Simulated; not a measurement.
# YbPb: a line through a two-coordinate scan

How does the energy of YbPb (P4/mmm, No. 123; 2 atoms in the cell) vary with strain +e along z and -e/2 along x and y, at amplitude of mode 4 (77 cm⁻¹) = −0.083 Å?

Computed with an electronic-structure code (DFT PBEsol, scalar-relativistic, plane waves, PAW, unless a step's input says otherwise).

10 further runs of the same task are left out: 1 that didn't finish, 9 set aside as unsound or not needed.

**1. The system as given**

The structure is tetragonal, space group P4/mmm (No. 123). Conventional cell: a = 3.514 Å, b = 3.514 Å, c = 4.438 Å, α = 90.00°, β = 90.00°, γ = 90.00°. Around Yb (site symmetry 4/mmm) lie 8 Pb at 3.33 Å and 4 Yb at 3.51 Å. Around Pb (site symmetry 4/mmm) lie 8 Yb at 3.33 Å and 4 Pb at 3.51 Å.

Coordinates:

```cif
data_structure
_symmetry_space_group_name_H-M 'P 1'
_symmetry_Int_Tables_number 1
_cell_length_a 3.5143
_cell_length_b 3.5143
_cell_length_c 4.4380
_cell_angle_alpha 90.000
_cell_angle_beta 90.000
_cell_angle_gamma 90.000
_cell_volume 54.81
loop_
_atom_site_label
_atom_site_type_symbol
_atom_site_fract_x
_atom_site_fract_y
_atom_site_fract_z
_atom_site_occupancy
Yb1 Yb 0.00000 0.00000 0.00000 1
Pb1 Pb 0.50000 0.50000 0.50000 1
```

It is the result of an earlier relaxation at this level (volume 27.41 Å³/atom; gap on the mesh: none (metal)).

**2. What is varied**

The energy is mapped over a normal mode and a strain (zone-centre modes of the cell shown) (x along [1 0 0], y along [0 1 0], z along [0 0 1] of the conventional cell).

- amplitude of mode 4 (77 cm⁻¹), largest displacement in the unstrained cell: 11 values from −0.208 to 0.208 Å
- strain +e along z and -e/2 along x and y: 7 values from −7.00 to 7.00 %

Nothing else is relaxed (the pattern is fixed in fractional coordinates). Energies count from the relaxed high-symmetry cell. Points are written as (first, second).

The modes come from a phonon run on the reference cell, made beforehand.

The patterns, per unit of each coordinate (Å):

```csv
atom,x1,y1,z1
Yb1,1.000,0.000,0.000
Pb2,-0.835,0.000,0.000
```

**3. The run at (−0.083 Å, −7.00 %)**

File input.yaml:

```yaml
crystal:
  lattice:
    - [3.6373067541, 0.0, 0.0]
    - [0.0, 3.6373067541, 0.0]
    - [0.0, 0.0, 4.1273386736]
  atoms:
    - { symbol: Yb, position: [-0.0236746598, 0.0, 0.0] }
    - { symbol: Pb, position: [0.5197726257, 0.5, 0.5] }
basis:
  ecutwfc: 420
kpoints:
  mp_grid: { grid: [12, 12, 10] }
hamiltonian:
  xc: pbesol
scf:
  occupations: { method: gaussian, width: 0.15 }
output:
  forces: true
  stress: true
  eigenvalues: true
```

Run with:

```console
$ dft run input.yaml --threads 2 --pin off --max-ram 5120MiB --backend cpu --events-out ev --progress --plain --runs-dir out
```

Further runs follow: the other points of the line.

What does the calculation give? Wanted: for each run, strain +e along z and -e/2 along x and y; energy; slope; pressure; largest force on an atom.

The runs gave:

| strain +e along z and -e/2 along x and y (%) | step | energy (meV) | slope (meV per %) | pressure (GPa) | largest force on an atom (eV/Å) |
| --- | --- | --- | --- | --- | --- |
| −7.00 | 3 | 54 | −6.4 | 0.71 | 0.391 |
| −4.67 | – | 40 | −5.4 | 0.47 | 0.363 |
| −2.33 | 4 | 29 | −3.7 | 0.30 | 0.336 |
| 0.00 | 5 | 24 | −0.8 | 0.20 | 0.313 |
| 2.33 | 6 | 27 | 3.9 | 0.14 | 0.291 |
| 4.67 | 7 | 43 | 10.1 | 0.15 | 0.270 |
| 7.00 | 8 | 74 | 16.1 | 0.22 | 0.249 |

Energies count from the relaxed high-symmetry cell. Rows without a step come from runs not printed here or follow by symmetry. Slopes come from the forces (and the stress, where the cell changes), not from differences of energies.

In words: Along the line the energy is lowest at 0.00 %, 24 meV from the zero. Energies and slopes round the minimum, fitted together, put the minimum at 0.478 %, with a curvature of about 1.7 meV per %². The highest point computed, at 7.00 %, lies 50 meV above the lowest. This is one cut through a surface in two coordinates; the map's lowest point lies off it. Spin-orbit coupling is left out for Pb, Yb.

Timing: 8 timed runs behind this (inputs of 2 atoms) took 15 s to 12 min of wall time each (median 18 s), on 2 threads of Arm Neoverse V2. Among them: PBEsol single point (6 runs), 15 to 20 s each; PBEsol cell relaxation, 31 s. The times give a sense of scale, and aren't a controlled comparison. The hosts were shared with other jobs. The program was a development build.
